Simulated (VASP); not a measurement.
# TiSe (F-43m) in VASP: reference runs

Aim: a first look at TiSe with PBE, on the cell as given and on a disturbed one, then over a range of volumes.

Program: VASP 6.6.1. These are calculated values, not measurements. Logs are shortened: lines on timing, memory, paths and dates and some standing lists are left out, and cuts for length are marked.

### Step 1. The crystal as given

The structure is cubic, space group F-43m (No. 216). Conventional cell: a = 6.206 Å, b = 6.206 Å, c = 6.206 Å, α = 90.00°, β = 90.00°, γ = 90.00°. Around Ti (site symmetry -43m) lie 4 Se at 2.69 Å. Around Se (site symmetry -43m) lie 4 Ti at 2.69 Å.

The cell comes from a database or a generator and needn't be the stable form of this composition.

### Step 2. Single point, PBE

The input, INCAR:

```
ALGO = Normal ; EDIFF = 1E-7
ENCUT = 520 ; GGA = PE
ISIF = 2 ; ISMEAR = -1
LASPH = True ; LCHARG = False
LREAL = False ; LWAVE = False
NBANDS = 16 ; NELM = 100
PREC = Accurate ; SIGMA = 0.05
```

The input, KPOINTS:

```
k-points
0
Gamma
  8 8 8
```

The input, POSCAR:

```
TiSe
1.0
    0.0000000000      3.1030036500      3.1030036500
    3.1030036500      0.0000000000      3.1030036500
    3.1030036500      3.1030036500      0.0000000000
Ti Se
1 1
Direct
    0.0000000000      0.0000000000      0.0000000000
    0.2500000000      0.2500000000      0.2500000000
```

Potentials or basis: VASP PAW PBE potentials, release 64 (Ti_sv, Se).

Started as:

```sh
> cat potpaw_PBE.64/Ti_sv/POTCAR potpaw_PBE.64/Se/POTCAR > POTCAR
> mpirun -np 1 vasp_std > vasp.out
```

OUTCAR:

```text
EDIFF = 1E-7
   ENCUT = 520
   GGA = PE
   ISIF = 2
   ISMEAR = -1
   LASPH = True
   LREAL = False
   NELM = 100
   PREC = Accurate

 ion  position               nearest neighbor table
   1  0.000  0.000  0.000-   2 2.69   2 2.69   2 2.69   2 2.69
   2  0.250  0.250  0.250-   1 2.69   1 2.69   1 2.69   1 2.69

  LATTYP: Found a face centered cubic cell.
 ALAT       =     6.2060073000

  Lattice vectors:

 A1 = (   0.0000000000,   3.1030036500,   3.1030036500)
 A2 = (   3.1030036500,   0.0000000000,   3.1030036500)
 A3 = (   3.1030036500,   3.1030036500,   0.0000000000)

Analysis of symmetry for initial positions (statically):
=====================================================================
 Subroutine PRICEL returns:
 Original cell was already a primitive cell.

 Routine SETGRP: Setting up the symmetry group for a
 face centered cubic supercell.

 Subroutine GETGRP returns: Found 24 space group operations
 (whereof 24 operations were pure point group operations)
 out of a pool of 48 trial point group operations.

The static configuration has the point symmetry T_d .

Analysis of symmetry for dynamics (positions and initial velocities):
=====================================================================
 Subroutine PRICEL returns:
 Original cell was already a primitive cell.

 Routine SETGRP: Setting up the symmetry group for a
 face centered cubic supercell.

 Subroutine GETGRP returns: Found 24 space group operations
 (whereof 24 operations were pure point group operations)
 out of a pool of 48 trial point group operations.

The dynamic configuration has the point symmetry T_d .

 Subroutine INISYM returns: Found 24 space group operations
 (whereof 24 operations are pure point group operations),
 and found     1 'primitive' translations

----------------------------------------------------------------------------------------

                                     Primitive cell

  volume of cell :      59.7554

  direct lattice vectors                    reciprocal lattice vectors
     0.000000000  3.103003650  3.103003650    -0.161134197  0.161134197  0.161134197
     3.103003650  0.000000000  3.103003650     0.161134197 -0.161134197  0.161134197
     3.103003650  3.103003650  0.000000000     0.161134197  0.161134197 -0.161134197

  length of vectors
     4.388309846  4.388309846  4.388309846     0.279092615  0.279092615  0.279092615

  position of ions in fractional coordinates (direct lattice)
     0.000000000  0.000000000  0.000000000
     0.250000000  0.250000000  0.250000000
[... 78 lines left out ...]
   LREAL  =      F    real-space projection
   EDIFFG = 0.1E-05   stopping-criterion for IOM
   NSW    =      0    number of steps for IOM
   IBRION =     -1    ionic relax: 0-MD 1-quasi-New 2-CG
   NFREE  =      0    steps in history (QN), initial steepest desc. (CG)
   ISIF   =      2    stress and relaxation
   ISYM   =      2    0-nonsym 1-usesym 2-fastsym
   POTIM  = 0.5000    time-step for ionic-motion
   TEBEG  =    0.0;   TEEND  =   0.0 temperature during run
   PSTRESS=    0.0 pullay stress
   NELECT =      18.0000    total number of electrons
   NUPDOWN=      -1.0000    fix difference up-down
   EMIN   =  10.00;   EMAX   =-10.00  energy-range for DOS
   EFERMI =   0.00;   METHOD = LEGACY
   ISMEAR =    -1;   SIGMA  =   0.05  broadening in eV -4-tet -1-fermi 0-gaus
   EFERMI_NEDOS =   21; number of points for ismear=-14 and -15
   IALGO  =     38    algorithm
   IMIX   =      4    mixing-type and parameters
     AMIX     =   0.40;   BMIX     =  1.00
     AMIX_MAG =   1.60;   BMIX_MAG =  1.00
  volume/ion in A,a.u.               =      29.88       201.62
  Fermi-wavevector in a.u.,A,eV,Ry     =   1.097421  2.073826 16.385952  1.204333
  Thomas-Fermi vector in A             =   2.233781
   LORBIT       =      0    0 simple, 1 ext, 2 COOP (PROOUT), +10 PAW based schemes
   GGA     = PE    functional components
   LHFCALC =     F    Hartree Fock is set to
   AEXX    =    0.0000 exact exchange contribution
   IVDW    =     0    specifies the selected vdW correction
   LEPSILON=     F    determine dielectric tensor
   LRPA    =     F    only Hartree local field effects (RPA)
 non-spin polarized calculation
  energy-cutoff  :      520.00
  volume of cell :       59.76
 maximum number of plane-waves:      1639
 NGX is ok and might be reduce to    36
   NGX = 17   NGY = 17   NGZ = 17

 number of electron      18.0000000 magnetization

 Free energy of the ion-electron system (eV)
  ---------------------------------------------------
  ext. energy  EPLUGINS =         0.00000000
  ---------------------------------------------------
  free energy    TOTEN  =       -12.07117640 eV

  energy without entropy =      -12.02210021  energy(sigma->0) =      -12.04663831

 E-fermi :   3.6944     XC(G=0):  -8.5670

 val. band max:        3.6863010103   @ k =   0.5000   0.1250   0.0000
 cond. band min:       3.7034101088   @ k =  -0.3750   0.3750   0.1250
 fundamental gap:      0.0171090985
 Fermi energy:         3.6944213089

 k-point     1 :       0.0000    0.0000    0.0000
  band No.  band energies     occupation
      1     -54.2137      2.00000
      2     -30.4770      2.00000
      3     -30.4770      2.00000
      4     -30.4770      2.00000
      5     -10.1810      2.00000
      6       0.0888      2.00000
[... 433 lines left out ...]
      3     -30.4809      2.00000
      4     -30.4793      2.00000
      5      -9.7855      2.00000
      6      -0.9684      2.00000
[... 8 lines left out ...]
     15       8.7798      0.00000
     16      10.0259      0.00000

 [... further k-points ...]

------------------------ aborting loop because EDIFF is reached ----------------------------------------

  FORCE on cell =-STRESS in cart. coord.  units (eV):
  Direction    XX          YY          ZZ          XY          YZ          ZX
  --------------------------------------------------------------------------------------
  -------------------------------------------------------------------------------------
  Total       -3.6592170     -3.6592170     -3.6592170      0.0000000      0.0000000      0.0000000
  in kB      -98.1119457    -98.1119457    -98.1119457      0.0000000      0.0000000      0.0000000
  external PRESSURE =     -98.1119457 kB  Pullay stress =       0.0000000 kB

 VOLUME and BASIS-vectors are now :
 -----------------------------------------------------------------------------
  energy-cutoff  :      520.00
  volume of cell :       59.76
      direct lattice vectors                 reciprocal lattice vectors
     0.000000000  3.103003650  3.103003650    -0.161134197  0.161134197  0.161134197
     3.103003650  0.000000000  3.103003650     0.161134197 -0.161134197  0.161134197
     3.103003650  3.103003650  0.000000000     0.161134197  0.161134197 -0.161134197

 POSITION                                       TOTAL-FORCE (eV/Angst)
 -----------------------------------------------------------------------------------
      0.00000      0.00000      0.00000        -0.000000     -0.000000     -0.000000
      1.55150      1.55150      1.55150         0.000000      0.000000      0.000000
 -----------------------------------------------------------------------------------
    total drift:                                0.000000      0.000000      0.000000

  FREE ENERGIE OF THE ION-ELECTRON SYSTEM (eV)
  ---------------------------------------------------
  free  energy   TOTEN  =       -12.0711763982 eV

  energy  without entropy=      -12.0221002150  energy(sigma->0) =      -12.04663831
```

OSZICAR:

```text
N       E                     dE             d eps       ncg     rms          rms(c)
DAV:   1     0.139480049717E+03    0.13948E+03   -0.84918E+03   928   0.109E+03
DAV:   2    -0.263654528383E+01   -0.14212E+03   -0.13691E+03   968   0.296E+02
DAV:   3    -0.135654266427E+02   -0.10929E+02   -0.10787E+02  1480   0.825E+01
DAV:   4    -0.139152855238E+02   -0.34986E+00   -0.34912E+00  1112   0.133E+01
DAV:   5    -0.139229323767E+02   -0.76469E-02   -0.76465E-02  1392   0.180E+00    0.836E+00
DAV:   6    -0.123840770368E+02    0.15389E+01   -0.17290E+01  1160   0.291E+01    0.435E+00
DAV:   7    -0.120790465700E+02    0.30503E+00   -0.18901E+00  1064   0.134E+01    0.147E+00
DAV:   8    -0.120770597739E+02    0.19868E-02   -0.10235E-01  1272   0.247E+00    0.507E-01
DAV:   9    -0.120708328403E+02    0.62269E-02   -0.28254E-02  1016   0.156E+00    0.163E-01
DAV:  10    -0.120711205972E+02   -0.28776E-03   -0.12999E-03  1128   0.284E-01    0.106E-01
DAV:  11    -0.120711495251E+02   -0.28928E-04   -0.18550E-04  1272   0.107E-01    0.474E-02
DAV:  12    -0.120711747881E+02   -0.25263E-04   -0.37167E-05  1120   0.417E-02    0.921E-03
DAV:  13    -0.120711755434E+02   -0.75532E-06   -0.36275E-06  1248   0.118E-02    0.277E-03
DAV:  14    -0.120711767720E+02   -0.12286E-05   -0.14798E-06  1104   0.715E-03    0.317E-03
DAV:  15    -0.120711764590E+02    0.31304E-06   -0.49734E-08   992   0.196E-03    0.702E-04
DAV:  16    -0.120711763982E+02    0.60810E-07   -0.22734E-08   720   0.133E-03
   1 F= -.12071176E+02 E0= -.12046638E+02  d E =-.490762E-01
```

Wall time 39 s (1 thread of AMD EPYC 7R43 (Zen 3), shared host); peak memory 0.17 GiB.

Results:

```yaml
Free_energy: -12.0712 eV
Pressure: -9.8 GPa
Band_gap_on_the_k_mesh: none (metal or under the smearing width)
```

### Step 3. Single point, PBE (atoms moved at random, drawn with an rms of 0.05 Å)

The input, INCAR:

```
PREC = Accurate ; ENCUT = 520
EDIFF = 1E-7 ; ISMEAR = -1
SIGMA = 0.05 ; LREAL = False
LASPH = True ; NELM = 100
ALGO = Normal ; ISIF = 2
LWAVE = False ; LCHARG = False
GGA = PE ; NBANDS = 16
```

The input, KPOINTS:

```
Automatic mesh
0
Gamma
  8 8 8
```

The input, POSCAR:

```
TiSe
1.0
    0.0000000000      3.1030036500      3.1030036500
    3.1030036500      0.0000000000      3.1030036500
    3.1030036500      3.1030036500      0.0000000000
Ti Se
1 1
Direct
    0.0023960000     -0.0003040000      0.0014190000
    0.2428910000      0.2422580000      0.2655340000
```

Potentials or basis: VASP PAW PBE potentials, release 64 (Ti_sv, Se).

Started as:

```sh
> cat potpaw_PBE.64/Ti_sv/POTCAR potpaw_PBE.64/Se/POTCAR > POTCAR
> mpirun -np 1 vasp_std > vasp.out
```

Wall time 6.3 min (1 thread of AMD EPYC 7R43 (Zen 3), shared host); peak memory 0.34 GiB.

The run converged. Its results:

| Property | Result |
| --- | --- |
| Free energy | -12.0655 eV |
| Pressure | -9.8 GPa |
| Largest force | 0.198 eV/Å |
| Band gap on the k mesh | none (metal or under the smearing width) |

Forces in eV/Å, atoms in the order of the input:
```
Ti   0.075  0.058 -0.174
Se  -0.075 -0.058  0.174
```

Stress tensor (GPa, compression positive):
```
-9.74  0.51 -0.16
 0.51 -9.73 -0.22
-0.16 -0.22 -9.80
```

Levels at points of the mesh, in eV from the Fermi level:
```
           k point  band 5  band 6  band 7  band 8  band 9  band 10  band 11  band 12  band 13  band 14
(0.00, 0.00, 0.00)  -13.87   -3.67   -3.59   -3.54    0.09     0.09     0.28     2.16     2.24     2.33
(0.50, 0.00, 0.00)  -13.54   -4.90   -3.55   -3.52    0.20     0.24     0.27     1.34     1.39     2.64
(0.00, 0.50, 0.00)  -13.54   -4.91   -3.54   -3.51    0.20     0.23     0.26     1.32     1.38     2.65
(0.00, 0.00, 0.50)  -13.53   -4.95   -3.44   -3.43    0.13     0.21     0.23     1.18     1.21     2.70
(0.50, 0.50, 0.50)  -13.53   -4.93   -3.50   -3.47    0.17     0.21     0.25     1.25     1.31     2.67
(0.50, 0.50, 0.00)  -13.42   -4.91   -3.55   -3.43   -0.62     0.19     0.45     0.59     0.67     3.33
(0.00, 0.50, 0.50)  -13.42   -4.92   -3.51   -3.46   -0.62     0.19     0.45     0.61     0.64     3.33
(0.50, 0.00, 0.50)  -13.42   -4.92   -3.51   -3.47   -0.62     0.19     0.45     0.61     0.64     3.33
```

### Step 4. Equation of state, PBE, 28.09 Å³/atom (volume scaled by 0.94)

The input, INCAR:

```
PREC = Accurate
ENCUT = 520
EDIFF = 1E-7
ISMEAR = -1
SIGMA = 0.05
LREAL = False
LASPH = True
NELM = 60
ALGO = Normal
ISIF = 2
LWAVE = False
LCHARG = False
GGA = PE
NBANDS = 16
```

The input, KPOINTS:

```
regular mesh
0
Gamma
  8 8 8
```

The input, POSCAR:

```
TiSe
1.0
    0.0000000000      3.0396592708      3.0396592708
    3.0396592708      0.0000000000      3.0396592708
    3.0396592708      3.0396592708      0.0000000000
Ti Se
1 1
Direct
    0.0000000000      0.0000000000      0.0000000000
    0.2500000000      0.2500000000      0.2500000000
```

Started as:

```sh
> cat potpaw_PBE.64/Ti_sv/POTCAR potpaw_PBE.64/Se/POTCAR > POTCAR
> mpirun -np 1 vasp_std > vasp.out
```

Wall time 29 s (1 thread of AMD EPYC 7R43 (Zen 3), shared host); peak memory 0.15 GiB.

Results (log left out):

* Free energy: -12.2732 eV
* Pressure: -8.2 GPa
* Band gap on the k mesh: none (metal or under the smearing width)

### Step 5. Equation of state, PBE, 28.68 Å³/atom (volume scaled by 0.96)

The input, INCAR:

```
SYSTEM = TiSe
  PREC = Accurate
  ENCUT = 520
  EDIFF = 1E-7
  ISMEAR = -1
  SIGMA = 0.05
  LREAL = .FALSE.
  LASPH = .TRUE.
  NELM = 60
  ALGO = Normal
  ISIF = 2
  LWAVE = .FALSE.
  LCHARG = .FALSE.
  GGA = PE
  NBANDS = 16
```

The input, KPOINTS:

```
regular mesh
0
G
  8 8 8
  0 0 0
```

The input, POSCAR:

```
TiSe
1.0
    0.0000000000      3.0610660273      3.0610660273
    3.0610660273      0.0000000000      3.0610660273
    3.0610660273      3.0610660273      0.0000000000
Ti Se
1 1
Direct
    0.0000000000      0.0000000000      0.0000000000
    0.2500000000      0.2500000000      0.2500000000
```

Started as:

```sh
> cat potpaw_PBE.64/Ti_sv/POTCAR potpaw_PBE.64/Se/POTCAR > POTCAR
> mpirun -np 1 vasp_std > vasp.out
```

Wall time 26 s (1 thread of AMD EPYC 7R43 (Zen 3), shared host); peak memory 0.15 GiB.

It converged, with:

| Quantity | Value |
| --- | --- |
| Free energy | -12.2100 eV |
| Pressure | -8.8 GPa |
| Band gap on the k mesh | none (metal or under the smearing width) |

### Step 6. Equation of state, PBE, 29.28 Å³/atom (volume scaled by 0.98)

The input, INCAR:

```
PREC = Accurate
ENCUT = 520
EDIFF = 1E-7
ISMEAR = -1
SIGMA = 0.05
LREAL = F
LASPH = T
NELM = 60
ALGO = Normal
ISIF = 2
LWAVE = F
LCHARG = F
GGA = PE
NBANDS = 16
```

The input, KPOINTS:

```
Automatic mesh
0
Gamma
  8 8 8
```

The input, POSCAR:

```
TiSe
1.0
    0.0000000000      3.0821774946      3.0821774946
    3.0821774946      0.0000000000      3.0821774946
    3.0821774946      3.0821774946      0.0000000000
Ti Se
1 1
Direct
    0.0000000000      0.0000000000      0.0000000000
    0.2500000000      0.2500000000      0.2500000000
```

Potentials or basis: VASP PAW PBE potentials, release 64 (Ti_sv, Se).

Started as:

```sh
> cat potpaw_PBE.64/Ti_sv/POTCAR potpaw_PBE.64/Se/POTCAR > POTCAR
> mpirun -np 1 vasp_std > vasp.out
```

Run time: 28 s. Hardware: 1 thread of AMD EPYC 7R43 (Zen 3), shared host; peak memory 0.15 GiB.

Results (log left out):

```yaml
Free_energy: -12.1425 eV
Pressure: -9.3 GPa
Band_gap_on_the_k_mesh: none (metal or under the smearing width)
```

### Step 7. Equation of state, PBE, 30.48 Å³/atom (volume scaled by 1.02)

The input, INCAR:

```
ALGO = Normal
EDIFF = 1E-7
ENCUT = 520
GGA = PE
ISIF = 2
ISMEAR = -1
LASPH = True
LCHARG = False
LREAL = False
LWAVE = False
NBANDS = 16
NELM = 100
PREC = Accurate
SIGMA = 0.05
```

The input, KPOINTS:

```
k-points
0
Gamma
  8 8 8
```

The input, POSCAR:

```
TiSe
1.0
    0.0000000000      3.1235539419      3.1235539419
    3.1235539419      0.0000000000      3.1235539419
    3.1235539419      3.1235539419      0.0000000000
Ti Se
1 1
Direct
    0.0000000000      0.0000000000      0.0000000000
    0.2500000000      0.2500000000      0.2500000000
```

Started as:

```sh
> cat potpaw_PBE.64/Ti_sv/POTCAR potpaw_PBE.64/Se/POTCAR > POTCAR
> mpirun -np 1 vasp_std > vasp.out
```

It took 39 s on 1 thread of AMD EPYC 7R43 (Zen 3), shared host; peak memory 0.16 GiB.

The run converged. Its results:

- Free energy: -11.9966 eV
- Pressure: -10.2 GPa
- Band gap on the k mesh: none (metal or under the smearing width)

[end of part 1 of 2]
